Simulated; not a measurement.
An input:

```yaml
crystal:
  lattice:
    - [4.1526200271, 0.0, 0.0]
    - [-2.0763100135, 3.5962744357, 0.0]
    - [0.0, 0.0, 13.5900382319]
  atoms:
    - { symbol: Sr, position: [0.0, 0.0, 0.0] }
    - { symbol: Sr, position: [1.0, 1.0, 0.5] }
    - { symbol: Sr, position: [0.3333333333, 0.6666666667, 0.25] }
    - { symbol: Sr, position: [0.6666666667, 0.3333333333, 0.75] }
hamiltonian:
  xc: pbe
  pseudopotentials:
    kind: paw
    paw:
      Sr: "pseudopotentials/Sr.paw"
basis:
  ecutwfc: 420
  fft_grid_basis: typed
kpoints:
  mp_grid: { grid: [11, 11, 3], shift: [0, 0, 0] }
magnetization:
  spin_polarized: false
scf:
  occupations: { method: fermi_dirac, width: 0.1 }
output:
  stress: true
```

and its output:

```
Engine: dft, x86_64-unknown-linux-gnu
Pseudopotentials: kind: paw
Pseudopotential: Sr, paw, valence charge 10, recommended cutoff 420 eV (normal) 
Functional definition: PBE
  parameter kappa = 0.804
  parameter beta = 0.06672455060314922
  exchange = pbe_x(kappa = kappa, mu = beta*pi^2/3)
  correlation = pbe_c(beta = beta)
Crystal: 4 atoms, lattice volume = 202.953 Å³
Basis set: ecut = 420 eV, 3903 PW (Γ)
Bands: 24, of which v1, the nominal top of the filled ones, is band 20 counted from 1 (19 counted from 0)
Symmetry: 24 space group operations
Space group: P63/mmc (ITA 194), of the structure as read, at distance tolerance 5.9e-5 Å
k-points: 32 of 363
Non-local potential: Sr, projectors of the file, l = 0: 3, l = 1: 2, l = 2: 2
PAW form: soft (Blöchl's): semilocal exchange-correlation on the pseudo side does not see the compensation charge
PAW one-centre angular grid: Sr, 110 points (default); XC on 64 Gauss nodes
Initial density: superposition of atomic densities (neutral atoms: chi_scale 0, normalization atom), corrected by the library's trained network
Initial wavefunctions: pseudopotential atomic-orbital guess
Functional: x = pbe(κ = 0.804, μ = 0.2195149727645171), c = pbe(β = 0.06672455060314922)
SCF iter   1: F=—  HF=-14176.906457 eV  |F-HF|=—  |Δ(HF+E_count)|=         —  Δρ=1.32e-3  dr2=6.95e-3  ethr=1.77e-3  ⟨swp⟩=10.1  Hψ=9294  notcnv=0
automatic band count: the SCF goes on with 28 bands, as 24 were too few: the levels above may hold too much charge
SCF iter   2: F=—  HF=-14176.907819 eV  |F-HF|=—  |Δ(HF+E_count)|=   1.36e-3  Δρ=8.92e-4  dr2=3.65e-3  ethr=1.74e-5  ⟨swp⟩=2.8  Hψ=1672  notcnv=0
SCF iter   3: F=—  HF=-14176.907617 eV  |F-HF|=—  |Δ(HF+E_count)|=   2.02e-4  Δρ=2.88e-4  dr2=2.67e-4  ethr=9.13e-6  ⟨swp⟩=1.2  Hψ=902  notcnv=0
SCF iter   4: F=—  HF=-14176.907552 eV  |F-HF|=—  |Δ(HF+E_count)|=   6.55e-5  Δρ=1.34e-4  dr2=1.51e-5  ethr=6.66e-7  ⟨swp⟩=1.8  Hψ=937  notcnv=0
SCF iter   5: F=—  HF=-14176.907309 eV  |F-HF|=—  |Δ(HF+E_count)|=   2.43e-4  Δρ=1.92e-5  dr2=7.42e-7  ethr=3.77e-8  ⟨swp⟩=3.0  Hψ=1665  notcnv=0
SCF iter   6: F=-14176.907309 eV  HF=-14176.907309 eV  |F-HF|=3.48e-8  |Δ(HF+E_count)|=   1.12e-9  Δρ=5.71e-6  dr2=8.32e-8  ethr=2.50e-10  ⟨swp⟩=5.1  Hψ=3262  notcnv=0
SCF 1 converged in 6 iterations: F = -14176.907309 eV  dr2 = 8.32e-8
SCF converged after 6 iterations
Free energy (F): -14176.907309 eV
Harris-Foulkes:  -14176.907309 eV  (|F-HF|=3.48e-8)
Internal energy: -14176.736393 eV  (E = F + TS)
E sigma→0 (E₀):  -14176.821851 eV
Entropy (-TS):   -0.170916 eV (-42.729 meV/atom)
Fermi energy:    5.635140 eV
--- Per-component energies (eV) ---
  E_band       = -517.034387
  E_kinetic    = 969.052530
  E_local      = -2994.696364  (includes V_loc(G=0)·N_el)
  E_nonlocal   = 811.632457
  E_hartree    = 749.376489
  E_xc         = -686.372151
  E_vxc        = -638.974235  (∫ρ·V_xc dr)
  E_paw        = -10778.913179  (= ΣΔE_a)
  E_vpaw       = -162.812218  (= ΣTr[D̂ρ^β])
  E_aug_tail   = -0.000005  (compensation charges beyond the density's cutoff)
  E_ewald      = -2246.816169
  E_smearing   = -0.170916  (= −TS)
  E_closure    = -0.000000  (closes the sum)
  Σ components = -14176.907309   (vs F -14176.907309, Δ=0.00e0)
--- Stress (GPa, compression-positive) ---
        1.116511      -0.000000       0.000000
       -0.000000       1.116511       0.000000
        0.000000       0.000000       1.123082
  P = ⅓ Tr σ = 1.1187 GPa (11.187 kbar)
```

Timing: the PBE equation of state behind this (4 atoms in its input) took 14 s on one thread (processor not recorded). The program was a development build.
